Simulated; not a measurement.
Crystal: PdAu.

```
Pd Au
1.0
     0.00000    2.43460    2.43460
     2.43460    0.00000    2.43460
     2.43460    2.43460    0.00000
Pd Au
1 1
Direct
  0.00000 0.00000 0.00000
  0.50000 0.50000 0.50000
```

The cell was built by a generator and needn't be a form met in nature.

| Property | Result |
| --- | --- |
| Program | unnamed code |
| Task | relaxation of cell and atoms |
| Functional | RPBE |
| Dispersion | D3(BJ) |
| Potentials or basis | built-in PAW |
| Cutoff | 420 eV (not typed: the program's choice for these potentials) |
| k mesh | 9 × 9 × 9 |
| Occupations | fermi-dirac, width 0.05 eV |
| Spin | no spin polarisation |

At the start: volume 14.43 Å³/atom.

How do energy, volume and symmetry change on relaxing?

It ends after 6 steps and the volume is 16.06 Å³/atom (+11.3 %); space group Fm-3m (No. 225, to 0.05 Å).

The path:
```
step  energy change (eV)  largest force (eV/Å)  volume (Å³)
   1              0.0000                0.0000        28.86
   2             -0.2348                0.0000        33.32
   3             -0.2613                0.0000        32.36
   4             -0.2627                0.0000        32.09
   5             -0.2627                0.0000        32.11
   6             -0.2643                0.0000        32.11
```

Final structure:
```
CELL_PARAMETERS angstrom
0.00000 2.52276 2.52276
2.52276 0.00000 2.52276
2.52276 2.52276 0.00000
ATOMIC_POSITIONS crystal
Pd 0.00000 0.00000 0.00000
Au 0.50000 0.50000 0.50000
```

Caveat: the plane-wave basis is chosen anew once the cell has moved, so the energies of steps on either side of that aren't comparable; pairwise dispersion overbinds metals, which lowers pressure and volume; the PAW data sets come from PBE, with cores solved anew for the run's functional, which leaves a small shift of forces and pressure.

The RPBE+D3(BJ) cell relaxation behind this (2 atoms in its input) took 4.9 s of wall time on 2 threads of Arm Neoverse V1, with a peak memory of 0.31 GiB. The command was `dft run input.yaml --threads 2 --pin off --max-ram 5632MiB --backend cpu --events-out ev --progress --plain --runs-dir out`. The host was shared with other jobs. The program was a development build.
